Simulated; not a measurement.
Relaxing an invented ScCoC6N6 structure

Computed with DFT PBE, scalar-relativistic, plane waves, PAW. Cutoff 420 eV, Gaussian smearing, Γ-centred meshes. Cell and atoms relax first on a coarse mesh and then on a converged one. In between, the cell is made exact in the group found at 0.06 Å. The steps can't lower the symmetry of their start. Collinear spin, starting moments Co 3.0 μB; they died out on the coarse mesh, so the last step has no spin.

The guess for ScCoC6N6 was made by a generator: cyanide-bridged rock-salt net of two metals, 0 guest cations a cell (Fm-3m, No. 225). Lengths were set from tabulated atomic sizes, so they are only a guess.

Space group Fm-3m (No. 225). a = 10.414 Å, b = 10.414 Å, c = 10.414 Å, α = 90.00°, β = 90.00°, γ = 90.00°
```
atom  site  symmetry       x       y       z
  Sc    4b      m-3m  0.5000  0.0000  0.0000
  Co    4a      m-3m  0.0000  0.0000  0.0000
   C   24e      4m.m  0.1841  0.0000  0.0000
   N   24e      4m.m  0.2964  0.0000  0.0000
```

Energies over the elements count from the elements' standard structures at the same level (N₂ as a molecule), with no fitted energy shifts.

**Question.** What does it relax into?

**Answer.** The symmetry stays Fm-3m (No. 225). The volume per atom grows by 1.4 %, from 20.2 to 20.4 Å³. The shortest distance stays 1.17 Å (C–N). Conventional cell: a = 10.461 Å. Sc has 6 N at 2.19 Å; Co is surrounded by 6 C at 1.87 Å; around C lie 1 N at 1.17 Å and 1 Co at 1.87 Å; N has 1 C at 1.17 Å and 1 Sc at 2.19 Å.

```xyz
14
Lattice="0.0000 5.2304 5.2304 5.2304 0.0000 5.2304 5.2304 5.2304 0.0000" Properties=species:S:1:pos:R:3 pbc="T T T"
Sc    5.2304    5.2304    5.2304
Co    0.0000    0.0000    0.0000
C     1.8697    5.2304    5.2304
C     5.2304    1.8697    5.2304
C     5.2304    5.2304    1.8697
C     8.5911    5.2304    5.2304
C     5.2304    8.5911    5.2304
C     5.2304    5.2304    8.5911
N     3.0361    5.2304    5.2304
N     5.2304    3.0361    5.2304
N     5.2304    5.2304    3.0361
N     7.4247    5.2304    5.2304
N     5.2304    7.4247    5.2304
N     5.2304    5.2304    7.4247
```

**Question.** Give its energy and gap.

**Answer.** The energy over the elements is −0.064 eV/atom and the gap on the 4×4×4 mesh of the 14-atom cell is 3.72 eV.

Whether it is stable depends on the other phases of the system, which aren't compared here.

The last run used Gaussian smearing of 0.02 eV. Kohn–Sham gaps at this level usually fall short of measured ones. The reference form of C is held partly by dispersion forces, which this level lacks. Trial moments died out on the coarse mesh, so the last step has no spin; another magnetic start might hold. Symmetry constrained the relaxation, so the result can be a saddle point. In all, the 3 runs took 2.5 min on 1 thread of Intel(R) Xeon(R) Platinum 8259CL CPU @ 2.50GHz (Skylake/Cascade Lake), on a shared host.
